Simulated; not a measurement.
Theory: DFT PBE+D3(BJ), scalar-relativistic, plane waves, PAW. Settings: cutoff 420 eV, Γ-centred meshes spaced at most about 0.3 Å⁻¹, and about 0.25 Å⁻¹ or finer for metals (2π included), Gaussian smearing. No spin polarisation in the final relaxations.

All energies are static (0 K, no zero-point motion).

Two relaxed structures of SiTe2:

A.

```
CELL_PARAMETERS angstrom
1.87419 1.08206 6.49563
-1.87419 1.08206 6.49563
0.00000 -2.16412 6.49563
ATOMIC_POSITIONS crystal
Si 0.50000 0.50000 0.50000
Te 0.25050 0.25050 0.25050
Te 0.74950 0.74950 0.74950
```

B.

```
CELL_PARAMETERS angstrom
3.73993 0.00000 0.00000
-1.86996 3.23887 0.00000
0.00000 0.00000 13.73317
ATOMIC_POSITIONS crystal
Si 0.66667 0.33333 0.76081
Si 0.33333 0.66667 0.23919
Te 0.33333 0.66667 0.87958
Te 0.00000 0.00000 0.64171
Te 0.66667 0.33333 0.12042
Te 0.00000 0.00000 0.35829
```

Question: Which is lower in energy, and by how much?

Answer: A is lower, by 13 meV/atom. A has the cadmium chloride type, space group R-3m (No. 166), 26.3 Å³/atom and no gap on its mesh; B has space group P-3m1 (No. 164), 27.7 Å³/atom and no gap. Even the lower one lies +0.04 eV/atom against the reference forms of the elements (uncorrected), so neither is stable at this level. In A, Si is surrounded by 6 Te at 2.71 Å; Te is surrounded by 3 Si at 2.71 Å. In B, around Si lie 6 Te at 2.71 Å; around Te on its first site lie 3 Si at 2.71 Å; Te on its second site is surrounded by 3 Si at 2.71 Å. Both come from invented guesses. The part of the Crystallography Open Database at hand lists SiTe2 in space group No. 164; sharing a group (P-3m1) doesn't make a cell the listed structure.

For metals, differences of a few meV/atom aren't resolved. These runs have no spin–orbit coupling, which can matter for Te. Cells relaxed within their symmetry can be saddle points. The R-3m cell of SiTe2 came from shaking the P-3m1 one.

Time and hardware: of two of the runs behind this (PBE+D3(BJ) cell relaxation; inputs of 3 to 6 atoms), the shorter needed 9.9 s of wall time and the longer 19 s, on 4 threads of Intel Xeon 6975P-C (Granite Rapids). Launch command: `dft run input.yaml --threads 4 --pin off --max-ram 8192MiB --backend cpu --events-out ev --progress --plain --runs-dir out`. The hosts were shared with other jobs. The program was a development build.
